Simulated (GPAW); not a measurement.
## GaAs: single point with PBE

The system is GaAs.

```
Ga As
1.0
     5.45633    0.00000    0.00000
     0.00000    2.45426    2.07716
     0.00000   -2.45426    2.07716
Ga As
1 1
Cartesian
  0.0000 0.0000 0.5733
  0.0000 0.0000 2.8843
```

The cell was built by a generator and needn't be a form met in nature.

```yaml
Program: GPAW 26.7.0
Task: single point
Functional: PBE
Potentials_or_basis: GPAW PAW data sets (gpaw-data 1.2.1)
Cutoff: 450 eV
Basis: pw
k_mesh: 4 × 7 × 7
Occupations: fermi-dirac, width 0.05 eV
Spin: no spin polarisation
Maxiter: 120
Convergence: default
```

The pressure is 41.7 GPa, the largest force is 13.627 eV/Å and the band gap on the k mesh is none (metal or under the smearing width).

Forces in eV/Å, atoms in the order of the input:
```
Ga    0.000   0.000  13.627
As    0.000   0.000 -13.627
```

Stress tensor (GPa, compression positive):
```
  0.00   0.00   0.00
  0.00  21.52   0.00
  0.00   0.00 103.53
```

Levels at points of the mesh, in eV from the Fermi level:
| k point | band 1 | band 2 | band 3 | band 4 | band 5 | band 6 | band 7 |
| --- | --- | --- | --- | --- | --- | --- | --- |
| (0.00, 0.00, 0.00) | -14.66 | -4.22 | -2.47 | 0.23 | 1.81 | 2.90 | 5.21 |
| (0.50, 0.00, 0.00) | -14.64 | -4.58 | -2.46 | 0.24 | 2.39 | 5.20 | 5.24 |

Wall time 10 s on 1 thread of Arm Neoverse V1, on a shared host, peak memory 0.15 GiB.

Caveat: the cutoff is short for stress and forces, so pressures can be off by a GPa or more; the pressure on the cell as given is tens of GPa; this functional lacks dispersion, which binds the layers, so the pressure and a relaxed spacing across them are unreliable.
